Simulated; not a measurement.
**MgTl: reading a single point**

```
Tl Mg
1.0
     3.61025    0.00000    0.00000
     0.00000    3.61025    0.00000
     0.00000    0.00000    3.61025
Tl Mg
1 1
Cartesian
  0.0000 0.0000 0.0000
  1.8051 1.8051 1.8051
```

Single point with PBE, spin-orbit coupling. Cutoff 420 eV, PAW datasets, 9×9×9 Γ-centred k mesh, fermi-dirac filling (width 0.1 eV).

The state carries no moments; the state need not be the lowest.

(1) Give the Bader charges.

(2) What does the stress say?

(3) What is the formation energy?

(4) Is there a gap?

(5) Are the atoms at rest?

Origin: a known structure type with other elements, at an estimated volume, so it need not be a known compound. Caveats: started without moments under time reversal, so no moment could form.

Answers

(1) Bader charges in e: Mg +1.33, Tl -1.33. In the mean Mg gives up most and Tl takes most.

(2) The pressure is 1.8 GPa (compression positive), so with the atoms held at these fractions the cell would first expand.

(3) -0.06 eV an atom against the elements' usual phases (free molecules for gases, crystals otherwise, with no correction for O₂ or N₂), so it is bound against them; other compounds may still compete. Relaxing would lower it.

(4) It is a metal, with about 0.84 states/eV a cell as the mean within 0.25 eV of the Fermi level, mostly Tl p (67 %) and Mg s (13 %).

(5) The forces vanish by the symmetry of the sites.

Cost: the run behind this (2 atoms in its input) took 13 s of wall time on 2 threads (processor not recorded). The program was a development build.
